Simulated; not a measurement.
**Structure search for LiDy4Ru**

Theory: DFT PBE, scalar-relativistic, plane waves, PAW, and for the lanthanide a 4f-in-core norm-conserving potential. All cells share a 630 eV cutoff and Γ-centred k meshes spaced at most about 0.3 Å⁻¹ (about 0.25 or finer for metals, 2π included). No spin polarisation.

The zero of energy is the elements' standard structures at the same level; no fitted shifts are applied.

All energies are static (0 K, no zero-point motion). Only the structures computed here compete, so a lower one can exist. For metals, differences of a few meV/atom aren't resolved.

Invented guesses were relaxed alike, and ends that match in structure were merged. ΔE counts from the first row. Coordination counts all near atoms (those within 1.25 times the shortest distance at each site; a plus sign parts nearer from farther groups; a slash parts the counts of unlike sites). The ends were matched against large subsets of the Crystallography Open Database and the Materials Project, so a missing match doesn't prove that a structure is unreported.

| # | reached from | type and space group | atoms | Å³/atom | coordination | ΔE (meV/atom) | gap on mesh (eV) | in databases |
| --- | --- | --- | --- | --- | --- | --- | --- | --- |
| 1 | a relaxed cell, shaken at random and relaxed again | C2/m (No. 12) | 12 | 26.4 | Li 12, Dy 1+5/1+7/8/10, Ru 8 | 0 | 0.00 | no match |
| 2 | Mg4SiSn type (R-3m) | R-3m (No. 166) | 6 | 27.4 | Li 6, Dy 1+3/9, Ru 2+6 | 83 | 0.00 | no match |
| 3 | Ta4SeS type (P4mm) | P4mm (No. 99) | 6 | 24.8 | Li 5+4, Dy 5/12/12+1, Ru 9 | 96 | 0.00 | no match |
| 4 | random cell | P4/mmm (No. 123) | 6 | 26.9 | Li 8+4, Dy 4+6, Ru 8+4 | 105 | 0.00 | no match |
| 5 | random cell | I4/mmm (No. 139) | 6 | 26.9 | Li 8+4, Dy 4+6, Ru 8+4 | 107 | 0.00 | no match |
| 6 | ZrTiS4 type (P-3m1) | P-3m1 (No. 164) | 6 | 26.9 | Li 12, Dy 3+6/12, Ru 6+6 | 147 | 0.00 | no match |
| 7 | random cell | I4/mmm (No. 139) | 6 | 26.8 | Li 8+2, Dy 4+6, Ru 8+2 | 203 | 0.00 | no match |

The lowest: Space group C2/m (No. 12), monoclinic, a = 15.712 Å, b = 5.196 Å, c = 8.033 Å, β = 104.9°. Li has 10 Dy at 3.10–3.48 Å and 3 Ru at 3.78–3.89 Å; around Dy on its first site lie 1 Ru at 2.65 Å, 2 Ru at 3.03 Å, 6 Dy at 3.12–3.35 Å and 2 Li at 3.15–3.16 Å; around Dy on its second site lie 1 Ru at 2.87 Å, 2 Ru at 3.11 Å, 5 Dy at 3.32–3.51 Å, 2 Li at 3.39 Å, 1 Dy at 3.73 Å and 2 Dy at 4.00–4.04 Å; Dy on its third site is surrounded by 1 Ru at 2.90 Å, 1 Li at 3.10 Å, 9 Dy at 3.35–3.90 Å and 2 Li at 3.48 Å; around Ru on its first site lie 8 Dy at 2.81–3.03 Å and 4 Li at 3.78 Å; 2 more sites not described. Its energy over the elements is −0.08 eV/atom. It lies below the elements, which doesn't yet make it stable against other compounds or structures. An observed structure of this formula, if there is one, may be missing.

```cif
data_structure
_symmetry_space_group_name_H-M 'C2/m'
_symmetry_Int_Tables_number 12
_cell_length_a 15.7124
_cell_length_b 5.1964
_cell_length_c 8.0327
_cell_angle_alpha 90.000
_cell_angle_beta 104.926
_cell_angle_gamma 90.000
_cell_volume 633.72
loop_
_atom_site_label
_atom_site_type_symbol
_atom_site_symmetry_multiplicity
_atom_site_Wyckoff_symbol
_atom_site_fract_x
_atom_site_fract_y
_atom_site_fract_z
_atom_site_occupancy
Li1 Li 4 i 0.33365 0.50000 0.28379 1
Dy1 Dy 4 i 0.03963 0.00000 0.34090 1
Dy2 Dy 4 i 0.06923 0.50000 0.86774 1
Dy3 Dy 4 i 0.19070 0.00000 0.11226 1
Dy4 Dy 4 i 0.17166 0.50000 0.45476 1
Ru1 Ru 2 d 0.00000 0.50000 0.50000 1
Ru2 Ru 2 a 0.00000 0.00000 0.00000 1
```

The second: Space group R-3m (No. 166), trigonal, a = 5.090 Å, c = 21.940 Å. Li is surrounded by 6 Dy at 3.10 Å; Dy on its first site has 3 Ru at 3.04 Å, 6 Dy at 3.33–3.49 Å and 1 Dy at 3.88 Å; Dy on its second site is surrounded by 1 Ru at 2.66 Å, 3 Li at 3.10 Å, 6 Dy at 3.49–3.55 Å and 1 Dy at 3.88 Å; around Ru lie 2 Dy at 2.66 Å and 6 Dy at 3.04 Å. Counting all near atoms, the first has Li 12, Dy 1+5/1+7/8/10, Ru 8 and the second has Li 6, Dy 1+3/9, Ru 2+6. Cells relaxed within their symmetry can be saddle points. Some types were kept out of the candidates beforehand, so the set may lack a known form.

The lanthanide is trivalent by construction, without f bands, f moments or other valences. The reference runs of the other elements, and any phases without the lanthanide, used 420 eV, which shifts energies against them by under 10 meV/atom. The lanthanide's reference is the lowest of its hcp, dhcp and fcc cells.
